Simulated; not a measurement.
## AuCu3-type ThPb3

The computed numbers are results of r²SCAN, scalar-relativistic (no spin polarisation) in a plane-wave PAW code at 500 eV, Γ-centred 8×8×8 mesh, 0.05 eV Gaussian smearing; PAW files: the program's generated set soft_2.

```
CELL_PARAMETERS angstrom
4.89422 0.00000 0.00000
0.00000 4.89422 0.00000
0.00000 0.00000 4.89422
ATOMIC_POSITIONS crystal
Th 0.00000 0.00000 0.00000
Pb 0.00000 0.50000 0.50000
Pb 0.50000 0.50000 0.00000
Pb 0.50000 0.00000 0.50000
```

The start was a prototype's sites filled with these elements; the Crystallography Open Database holds the compound in this structure.

Cell and atoms are those of this level's equilibrium.

The cell has space group Pm-3m (read at 0.01 Å). In it the stress is 0.00, 0.00, 0.00, 0.00, 0.00, 0.00 GPa and the largest force component 0.000 eV/Å. Each change below starts from this cell, without further relaxation. Stress is in GPa, positive in compression, in the order xx, yy, zz, yz, xz, xy; energies are counted from the cell above and are free energies with the smearing's entropy, which match forces and stress in a metal.

Question: What happens when atom 1 (Th) is moved by 0.12 Å along x?

Answer: The energy changes by 36.8 meV per cell, and the force on it along the shift is -0.608 eV/Å (−F/u = 5.07 eV/Å²). Stress: 0.14, 0.21, 0.21, 0.00, 0.00, 0.00.
```
atom  Fx (eV/Å)     Fy     Fz
 Th1     -0.608  0.000  0.000
 Pb2      0.010  0.000  0.000
 Pb3      0.299  0.000  0.000
 Pb4      0.299  0.000  0.000
```
In a harmonic crystal the energy would rise by −½F·u = ½ × 5.07 × 0.12² eV = 36.5 meV, which matches.

Question: What stress follows from an engineering strain of -1 % in yy, atoms carried along?

Answer: 0.59, 0.79, 0.59, 0.00, 0.00, 0.00 GPa; the energy changes by 2.8 meV per cell.
The change of the stress over the strain gives a clamped-atom stiffness of about 79 GPa for this component, a secant value that lies under the elastic constant in tension and over it in compression, by several per cent for each per cent of strain.
In a harmonic crystal the energy would rise by V(½Cε² − σ₀ε), with σ₀ the stress of the unstrained cell, = 2.9 meV, which matches.

Question: All atoms and the cell are disturbed at random:
```xyz
4
Lattice="4.7894 -0.0122 0.0018 -0.0122 4.8479 0.0305 0.0018 0.0305 4.9951" Properties=species:S:1:pos:R:3 pbc="T T T"
Th    0.1611   -0.1468   -0.2398
Pb   -0.0562    2.3843    2.6088
Pb    2.3534    2.4098    0.1844
Pb    2.3207    0.2188    2.4740
```
Give the energy change, the stress and the forces.

Answer: 478.3 meV per cell; stress 2.52, 2.99, 2.76, -0.13, -0.96, -0.49 GPa.
| atom | Fx (eV/Å) | Fy | Fz |
| --- | --- | --- | --- |
| Th1 | -1.162 | 0.577 | 1.365 |
| Pb2 | -0.075 | 0.173 | -0.680 |
| Pb3 | 0.565 | -0.120 | -0.364 |
| Pb4 | 0.672 | -0.631 | -0.321 |

No spin–orbit coupling, a notable omission for heavy elements.

Run times: 4 timed runs behind this (r2SCAN single point; inputs of 4 atoms) took 10 to 60 s of wall time each, on 4 threads of Arm Neoverse V2. Launch command: `dft run input.yaml --threads 4 --pin off --max-ram 6144MiB --backend cpu --events-out ev --progress --plain --runs-dir out`. The hosts were shared, so the times are rough. The program was a development build.
